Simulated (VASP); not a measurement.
Crystal: CrF2.

```
Cr F
1.0
     2.68209   -1.64417    0.00000
     2.68209    1.64417    0.00000
    -0.00264    0.00000    3.78231
Cr F
1 2
Direct
  0.00000 0.00000 0.00000
  0.68790 0.68790 0.28890
  0.31210 0.31210 0.71110
```

The cell comes from a database or a generator and needn't be the stable form of this composition.

Base run:

- Program: VASP 6.6.1
- Functional: PBEsol
- Potentials or basis: VASP PAW PBE potentials, release 64 (Cr_pv, F)
- Cutoff: 520 eV
- k mesh: 7 × 7 × 5
- Occupations: gaussian, width 0.05 eV
- Spin: collinear spin, ferromagnetic start
- Starting moments: [3.0, 0.0, 0.0] μB
- Hubbard terms: Cr d U = 2 eV

Its results: band gap on the k mesh 0.66 eV, indirect (least direct gap 1.00 eV); pressure 3.6 GPa; net moment 4.00 μB per cell; site moments Cr +3.73; F +0.02 μB; largest force 1.469 eV/Å.

Question: The run is repeated on the same cell with these changes: hubbard terms from Cr d U = 2 eV to Cr d U = 7 eV; further incar settings from ALGO = Fast; EDIFF = 1e-06 to ALGO = Normal; EDIFF = 1e-07. What comes out?

Answer: Band gap on the k mesh 2.70 eV, indirect (least direct gap 3.17 eV); pressure 8.2 GPa; net moment 4.00 μB per cell; site moments Cr +3.83; F +0.01 μB; largest force 1.292 eV/Å.

Caveats: the PAW data sets were made with another functional, which shifts forces and pressure a little; an odd mesh through Γ misses points on the zone boundary, where band edges often lie; a cell with one magnetic atom can't hold antiferromagnetic order, which such compounds often take.

Time and hardware: of two timed runs behind this (PBEsol+U single point; inputs of 3 atoms), the shorter took 2.2 min of wall time and the longer 3.4 min, on one MPI rank of AMD EPYC 7R43 (Zen 3). Launch command: `mpirun -np 1 vasp_std > vasp.out`. The hosts were shared, so the times are rough.
